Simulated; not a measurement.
Level of theory: DFT, PBE, scalar-relativistic, collinear spin; plane waves to 420 eV with PAW datasets, 8×8×8 k-mesh, Gaussian smearing of 0.05 eV; PAW files: the program's generated set soft_2.

A compound XB6 has these computed properties.

```yaml
Space_group: Pm-3m (No. 221)
Conventional_cell: a = 4.113 Å, b = 4.113 Å, c = 4.113 Å, α = 90.00°, β = 90.00°, γ = 90.00°
Volume: 9.94 Å³/atom
Band_gap: zero (metallic)
Density_of_states_at_the_Fermi_level: about 0.2 states/(eV·atom)
Magnetic_state: ferromagnetic (the only order tried)
Site_spin_moments: X 6.76 μB
Spin_moment_of_the_cell: 6.78 μB
Bader_charges: X 1.73; B -0.29 e
f_electrons_orthogonalised_atomic_orbitals: X 7.28
Formation_energy_from_the_elements_0_K_uncorrected: -0.46 eV/atom
Bulk_modulus_Birch–Murnaghan: 168 GPa
Pressure_derivative_B0′: 3.7
```

Sites: X on 1a, B on 6f.

Which element is X?
A. Eu
B. Dy
C. Tb
D. Gd

D. X is Gd, so the compound is GdB6.

The start was a prototype's sites filled with these elements; the Crystallography Open Database holds the compound in this structure.

Without a U the 4f levels of Gd lie too near the Fermi level, so their share of the states there, and what hangs on it, is overstated. For elements this heavy, spin–orbit coupling would shift levels and gaps; it isn't included here. The run wasn't fully tested for a lower electronic state. Site moments are of spin, integrated over atomic spheres. No antiparallel order was tried.

Cost: 8 of the runs behind this (inputs of 7 atoms) took 3.4 to 12 s of wall time each (median 4.5 s), on 4 threads of Intel Xeon 6975P-C (Granite Rapids). Launch command: `dft run input.yaml --threads 4 --pin off --max-ram 8192MiB --backend cpu --events-out ev --progress --plain --runs-dir out`. The hosts were shared with other jobs. The program was a development build.
